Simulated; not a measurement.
EuF₂: single point, PBE, ferromagnetic start (computed with an electronic-structure code, plane waves, PAW)

Launched as:

```bash
dft run input.yaml --threads 4 --pin off --max-ram 6144MiB --backend cpu --events-out ev --progress --plain --runs-dir out
```

Input file:

```yaml
crystal:
  lattice:
    - [0.0, 2.897999016, 2.897999016]
    - [2.897999016, 0.0, 2.897999016]
    - [2.897999016, 2.897999016, 0.0]
  atoms:
    - { symbol: Eu, position: [0.0, 0.0, 0.0], spin: 7.0 }
    - { symbol: F, position: [0.25, 0.25, 0.25] }
    - { symbol: F, position: [0.75, 0.75, 0.75] }
basis:
  ecutwfc: 420
  ecutrho_ratio: 4
kpoints:
  mp_grid: { grid: [8, 8, 8] }
hamiltonian:
  xc: pbe
scf:
  occupations: { method: gaussian, width: 0.05 }
output:
  forces: true
  stress: true
  eigenvalues: true
  populations: true
magnetization:
  spin_polarized: true
```

Task: What does this run give?

Result: gap on the mesh zero (metallic on this mesh); pressure 3.0 GPa; largest spin moment of an atom 6.74 μB, counted in the atom's sphere (Löwdin populations divide the density otherwise).

Output (shortened):

```
Eu: projections on atomic orbitals take those of the free atom [Kr 4d10] 4f7 5s2 5p6 5d0 6s2, of charge +0.00 (hamiltonian.pseudopotentials.projection_atoms); the dataset's partial waves leave at most 1.0e-3 of an orbital's norm unspanned inside its sphere
Engine: dft, aarch64-unknown-linux-gnu
Crystal: 3 atoms, lattice volume = 48.677 Å³
Basis set: ecut = 420 eV, 941 PW (Γ), exchange–correlation on 60×60×60 points (8 copies of the dense FFT grid, shifted against one another)
Symmetry: 48 space group operations
Space group: Fm-3m (ITA 225), of the structure as read, at distance tolerance 3.7e-5 Å
Magnetic group: BNS 225.116 (UNI 1618), of the structure as read, at distance tolerance 3.7e-5 Å
k-points: 29 of 512
[…]
SCF converged after 13 iterations
Magnetization: 6.9996 μB (18.9998 up, 12.0002 down)
Absolute magnetization: 7.0313 μB (∫|ρ↑−ρ↓|, with the PAW one-centre terms)
Spin contamination: 0.0050 ħ² per cell (⟨S²⟩ above its minimum at these occupations)
Per-site moments (μB) at R_I (Å): [(6.735132147245528, 1.035268066799301), (0.0017347497335608731, 1.035268066799301), (0.0017347497335609807, 1.035268066799301)]
Free energy (F): -10388.928842 eV
Harris-Foulkes:  -10388.928842 eV  (|F-HF|=8.89e-10)
Internal energy: -10388.928515 eV  (E = F + TS)
E sigma→0 (E₀):  -10388.928678 eV
Entropy (-TS):   -0.000327 eV (-0.109 meV/atom)
Fermi energy:    11.856220 eV
--- Forces (eV/Å), atoms counted from 1 ---
  atom   1  Eu    -0.00000000     0.00000000     0.00000000
  atom   2  F      0.00000000    -0.00000000     0.00000000
  atom   3  F     -0.00000000     0.00000000     0.00000000
--- Stress (GPa, compression-positive) ---
        3.027539       0.000000       0.000000
        0.000000       3.027539       0.000000
       -0.000000       0.000000       3.027539
  P = ⅓ Tr σ = 3.0275 GPa (30.275 kbar)
--- Löwdin populations: 3 sites ---
  site symbol       q [e]    m [muB]
     0     Eu     16.1544     6.9914
     1      F      7.4013     0.0007
     2      F      7.4013     0.0007
  spilling = 0.001387 (of n_electrons = 31.000000)
```

Time: 2.5 s on 4 threads of Arm Neoverse V1, on a shared host, peak memory 0.39 GiB.

Caveats: only parallel moments were run, and the real order may differ; spin–orbit coupling is left out.
